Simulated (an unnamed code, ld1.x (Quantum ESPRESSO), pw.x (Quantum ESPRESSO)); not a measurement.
**pw.x on fcc Os: one setting changed**

Potential: norm-conserving Troullier–Martins (Kleinman–Bylander form), ld1.x (Quantum ESPRESSO) 7.5, PBE; core [Xe] 4f14, reference 5d6 6s1.5 6p0.5; waves: 6s (bound): rc 2.52 bohr; 6p (bound): rc 3.25 bohr; 5d (bound): rc 2.30 bohr; local part: all-electron potential smoothed inside 2.25 bohr (lloc = -2); core correction: Bessel-smoothed model core inside 1.60 bohr.

The reference run (k-mesh 15³, cutoffs 50/200 Ry, Fermi–Dirac 0.01 Ry, mixing_beta 0.4, conv_thr 1e-9, no spin) gives -1.20 GPa at 14.323 Å³/atom, where all-electron LAPW gives 0.41 GPa. This run, with its own iteration cap, changes tot_charge to -2, a wrong or extreme entry chosen on purpose.

```
&control
  calculation='scf', prefix='x', pseudo_dir='./', outdir='./tmp', tstress=.true., disk_io='none'
/
&system
  ibrav=0, nat=1, ntyp=1, ecutwfc=50, ecutrho=200, nbnd=11,
  occupations='smearing', smearing='fd', degauss=0.01, tot_charge=-2
/
&electrons
  conv_thr=1e-09, mixing_beta=0.4, electron_maxstep=70
/
ATOMIC_SPECIES
Os 1.0 Os.UPF
CELL_PARAMETERS angstrom
  0.00000000 1.92753083 1.92753083
  1.92753083 0.00000000 1.92753083
  1.92753083 1.92753083 0.00000000
ATOMIC_POSITIONS crystal
Os 0.0000 0.0000 0.0000
K_POINTS automatic
15 15 15 0 0 0
```

```bash
pw.x < Os.scf.in > Os.scf.out
```

Question: How does the run end?

Answer: It converges in 6 iterations; the free energy moves by +40.49 eV/atom and the pressure by +567.07 GPa. The cell is charged against a uniform background, so energy and pressure depend on the zero of the potential and are not those of the crystal.

```
Message from routine setup:
     using ibrav=0 with symmetry is DISCOURAGED, use correct ibrav instead
     lattice parameter (alat)  =       5.1513  a.u.
     unit-cell volume          =      96.6564 (a.u.)^3
     number of electrons       =        10.00
     number of Kohn-Sham states=           11
     kinetic-energy cutoff     =      50.0000  Ry
     charge density cutoff     =     200.0000  Ry
     scf convergence threshold =      1.0E-09
     Exchange-correlation= PBE
     number of k points=   120  Fermi-Dirac smearing, width (Ry)=  0.0100
     iteration #  1     ecut=    50.00 Ry     beta= 0.40
     total energy              =     -50.11782718 Ry
     estimated scf accuracy    <       0.13252145 Ry
     iteration #  2     ecut=    50.00 Ry     beta= 0.40
     total energy              =     -50.12690474 Ry
     estimated scf accuracy    <       0.00891318 Ry
     iteration #  3     ecut=    50.00 Ry     beta= 0.40
     total energy              =     -50.12878887 Ry
     estimated scf accuracy    <       0.00010628 Ry
     iteration #  4     ecut=    50.00 Ry     beta= 0.40
     total energy              =     -50.12879356 Ry
     estimated scf accuracy    <       0.00000839 Ry
     iteration #  5     ecut=    50.00 Ry     beta= 0.40
     total energy              =     -50.12879497 Ry
     estimated scf accuracy    <       0.00000010 Ry
     iteration #  6     ecut=    50.00 Ry     beta= 0.40
     the Fermi energy is    21.8171 ev
!    total energy              =     -50.12879500 Ry
     estimated scf accuracy    <          9.5E-10 Ry
     smearing contrib. (-TS)   =      -0.00474188 Ry
     The total energy is F=E-TS. E is the sum of the following terms:
     one-electron contribution =      22.33528782 Ry
     hartree contribution      =       1.41161311 Ry
     xc contribution           =     -33.59219756 Ry
     ewald contribution        =     -40.27875648 Ry
     convergence has been achieved in   6 iterations
          total   stress  (Ry/bohr**3)                   (kbar)     P=     5658.65
     Message from routine punch:
     Nothing written, as per user request (disk_io='none')
```

The run took about 5.3 s on one core of a shared host (Neoverse-V2, 96 threads, 742 GiB, load 37).
